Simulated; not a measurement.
**Trial structures of MgCd3Se4: starts and ends**

Computed with DFT PBE, scalar-relativistic, plane waves, PAW. All cells share a 420 eV cutoff and Γ-centred k meshes spaced at most about 0.3 Å⁻¹ (about 0.25 or finer for metals, 2π included). No spin polarisation in the final relaxations.

Each guess was relaxed in cell and atoms at zero pressure, within the symmetry of its start. All energies are static (0 K, no zero-point motion). Coordination counts Se atoms around Cd and Mg (those within 1.25 times the shortest such distance or 1.15 times the sum of covalent radii). For orderings, «n of Z unlike» gives the unlike atoms among the Z nearest shared sites at the start, averaged over those sites.

| guess | made from | start group | V start (Å³/atom) | end group | V end (Å³/atom) | coordination at the end | gap on mesh (eV) | E over the lowest end (meV/atom) |
| --- | --- | --- | --- | --- | --- | --- | --- | --- |
| 1 | Mg/Cd on rock salt sites, 6.0 of 12 unlike | I4/mmm | 25.3 | ? | ? | ? | ? | ? |
| 2 | Mg/Cd on rock salt sites, 4.0 of 12 unlike | P4/mmm | 25.3 | P4/mmm | 23.0 | Mg 6, Cd 6 | 0 | 124 |
| 3 | Mg/Cd on rock salt sites, 5.0 of 12 unlike | Cmmm | 25.3 | Cmmm | 23.0 | Mg 6, Cd 6 | 0 | 125 |
| 4 | Mg/Cd on rock salt sites, 6.0 of 12 unlike | Pm-3m | 25.3 | Pm-3m | 23.1 | Mg 6, Cd 6 | 0 | 125 |
| 5 | Mg/Cd on zinc blende sites, 4.0 of 12 unlike | P-4m2 | 25.3 | P-4m2 | 29.0 | Mg 4, Cd 4 | 0.92 | 0 |

Guess 1 as it starts:

```xyz
8
Lattice="-2.9338 2.9338 5.8677 2.9338 -2.9338 5.8677 2.9338 2.9338 -5.8677" Properties=species:S:1:pos:R:3 pbc="T T T"
Mg    0.0000    0.0000    0.0000
Cd    0.0000    2.9338    2.9338
Cd    2.9338    0.0000    2.9338
Cd    0.0000    0.0000    5.8677
Se    0.0000    2.9338    0.0000
Se    2.9338    0.0000    0.0000
Se    0.0000    0.0000    2.9338
Se    0.0000    0.0000    8.8015
```

**Question.** Predict the end of this guess and its energy over the lowest end.

**Answer.** It ends in Mg and Cd ordered on rock salt sites, space group I4/mmm (No. 139), with a = 5.684 Å, c = 11.406 Å, 23.0 Å³/atom and no gap. It lies 124 meV/atom over the lowest end, within the noise of guess 2 and within the noise of guess 3. Counting Se atoms around Cd and Mg, this end has Mg 6, Cd 6 and the lowest (guess 5) has Mg 4, Cd 4.

```xyz
8
Lattice="-2.8421 2.8421 5.7028 2.8421 -2.8421 5.7028 2.8421 2.8421 -5.7028" Properties=species:S:1:pos:R:3 pbc="T T T"
Mg    0.0000    0.0000    0.0000
Cd    0.0000    2.8421    2.8514
Cd    2.8421    0.0000    2.8514
Cd    0.0000    0.0000    5.7028
Se    0.0000    2.8421    0.0000
Se    2.8421    0.0000    0.0000
Se    0.0000    0.0000    2.7758
Se    0.0000    0.0000    8.6299
```

The zero of energy is the elements' standard structures at the same level; no fitted shifts are applied.

**Question.** Is the lowest end bound against the elements?

**Answer.** Yes: its formation energy is −0.786 eV/atom. Whether it is stable depends on the other phases of the system, which aren't compared here.

For metals, differences of a few meV/atom aren't resolved. Kohn–Sham gaps at this level usually fall short of measured ones. The zero gap of P4/mmm, I4/mmm, Pm-3m may come from the functional, which often closes small gaps. The reference form of Se is held partly by dispersion forces, which this level lacks. Cells relaxed within their symmetry can be saddle points. A lower structure may well exist outside this small set. Some candidate types were left out of the draw beforehand, so a known form may be missing.

Run times: 5 of the runs behind this (PBE cell relaxation; inputs of 8 atoms) took 84 s to 5.9 min of wall time each (median 3.9 min), on one thread of Arm Neoverse V1. Launch command: `dft run input.yaml --threads 1 --pin off --max-ram 2560MiB --backend cpu --events-out ev --progress --plain --runs-dir out`. The hosts were shared, so the times are rough. The program was a development build.
